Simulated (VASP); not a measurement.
Slab: Ni5C2, a slab with vacuum.

```
CELL_PARAMETERS angstrom
2.49200 0.00000 0.00000
-1.24600 2.15814 0.00000
0.00000 0.00000 24.53600
ATOMIC_POSITIONS crystal
Ni 0.00000 0.00000 0.26492
Ni 0.33333 0.66667 0.34782
Ni 0.66667 0.33333 0.43071
Ni 0.00000 0.00000 0.51361
Ni 0.33333 0.66667 0.59651
C 0.33333 0.66667 0.73508
C 0.66667 0.33333 0.73508
```

The cell was built by a generator and needn't be a form met in nature.

Base run:

```yaml
Program: VASP 6.6.1
Functional: vdW-DF2
Potentials_or_basis: VASP PAW PBE potentials, release 64 (Ni, C)
Cutoff: 520 eV
k_mesh: 12 × 12 × 1
Occupations: fermi-dirac, width 0.05 eV
Spin: collinear spin, ferromagnetic start
Starting_moments: "[1.0, 1.0, 1.0, 1.0, 1.0, 0.0, 0.0] μB"
```

Its results: band gap on the k mesh none (metal or under the smearing width); net moment 3.15 μB per cell; site moments Ni +0.64, +0.65, +0.63; C -0.00, +0.00 μB; largest force 0.329 eV/Å.

Question: The run is repeated on the same cell with these changes: functional from vdW-DF2 to optB86b-vdW. What comes out?

Answer: Band gap on the k mesh none (metal or under the smearing width); net moment 3.32 μB per cell; site moments Ni +0.67, +0.69, +0.66; C -0.00, +0.00 μB; largest force 0.327 eV/Å.

Caveats: the PAW data sets were made with another functional, which shifts forces and pressure a little.

Wall time of the runs with 7 atoms in the input: optB86b-vdW single point, 15 min; vdW-DF2 single point, 16 min. They ran on one MPI rank of Intel Xeon Platinum 8259CL (Skylake/Cascade Lake). Launch command: `mpirun -np 1 vasp_std > vasp.out`. This isn't a like-for-like benchmark. The hosts were shared, so the times are rough.
